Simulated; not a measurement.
# ThCr2Si2-type EuCo2As2

The computed numbers are results of PBE+U (U_eff = 6 eV on Eu 4f), scalar-relativistic (collinear spin) in a plane-wave PAW code at 420 eV, Γ-centred 10×10×10 mesh, 0.05 eV Gaussian smearing. The datasets are the program's generated set soft_2.

```yaml
crystal:
  lattice:
    - [-1.98313, 1.98313, 5.68443]
    - [1.98313, -1.98313, 5.68443]
    - [1.98313, 1.98313, -5.68443]
  atoms:
    - { symbol: Eu, position: [0.00000, 0.00000, 0.00000] }
    - { symbol: Co, position: [0.75000, 0.25000, 0.50000] }
    - { symbol: Co, position: [0.25000, 0.75000, 0.50000] }
    - { symbol: As, position: [0.35680, 0.35680, 0.00000] }
    - { symbol: As, position: [0.64320, 0.64320, 0.00000] }
```

The compound is reported in the structure type of the start.

The geometry is fixed. Moments are started on Eu, Co in several ways. Signs follow the order of those atoms.

The starts:
- ferromagnetic
- no spin polarisation
- ferrimagnetic in the cell, signs +--
- ferrimagnetic in the cell, signs ++-

Question: Which start ends lowest?

Answer: Lowest, alike within 0.5 meV/atom: ferromagnetic; ferrimagnetic in the cell, signs ++-.

```
                               start  largest typed moment (μB)  ΔE (meV/atom)  gap on the mesh (eV)  P (GPa)  final spin moments (μB)
                       ferromagnetic                      7.64*            0.0                 metal      0.0         Eu 6.94; Co 0.56
                no spin polarisation                       0.00         1962.2                 metal     -2.4                     none
ferrimagnetic in the cell, signs +--                      7.00*            3.6                 metal     -0.1        Eu 6.92; Co -0.49
ferrimagnetic in the cell, signs ++-                      7.00*            0.0                 metal      0.0         Eu 6.94; Co 0.56
```

A star marks runs that didn't start from the typed moments alone: they went on from the state of an earlier run.

These starts didn't keep their signs, so their names tell the start and not the end: ferrimagnetic in the cell, signs ++-.

The next distinct energy lies only 3.6 meV/atom above the lowest at one geometry; relaxing each state, or a finer mesh, could change the order.

The atoms aren't at rest in: no spin polarisation (forces up to 0.45 eV/Å), so relaxing would lower that row.

The row without spin polarisation prices the pairing of the open shell's electrons, in one of several fillings that the shell can take under U, not a magnetic ordering energy.

Only orders that fit these small cells were tried, so the real crystal's order may be another.

With a Hubbard U or exact exchange the result depends on the state in which the open shell ends, and a lower one can't be excluded. Spin–orbit coupling is left out. Site moments are of spin, integrated over atomic spheres.

The Eu spin moment, close to seven Bohr magnetons in every polarised solution, is that of divalent Eu with a half-filled 4f shell. It barely responds to the direction of the Co moments, as expected for a compact, localised shell. The Co moment is far smaller and probably itinerant, arising from exchange splitting of Co 3d bands hybridised with As 4p.

Parallel Eu and Co spins come out slightly lower than antiparallel ones. This is a weak preference, and opposite to the usual antiparallel 4f–3d spin coupling through rare-earth 5d states, so it is at most tentative. The start with opposed Co spins fell back to the ferromagnetic solution, which leaves the cost of Co antiferromagnetism undetermined.

Experimentally, Eu orders in a helical antiferromagnetic structure at ambient pressure, while Co has no appreciable ordered moment. The finite Co moment found here therefore probably reflects the neglect of spin fluctuations in a semilocal functional, which tends to overestimate weak itinerant magnetism. With a single Eu per cell, the ferromagnetic result says nothing about the coupling between Eu layers.

Timing: 6 of the runs behind this (inputs of 5 atoms) took 18 to 72 s of wall time each (median 33 s), on 4 threads of Arm Neoverse V2. Among them: PBE+U single point (4 runs), 18 to 33 s each; PBE+U fixed-volume relaxation, 72 s. Launch command: `dft run input.yaml --threads 4 --pin off --max-ram 7168MiB --backend cpu --events-out ev --progress --plain --runs-dir out`. Each time covers all that its run computed. The hosts were shared with other jobs. The program was a development build.
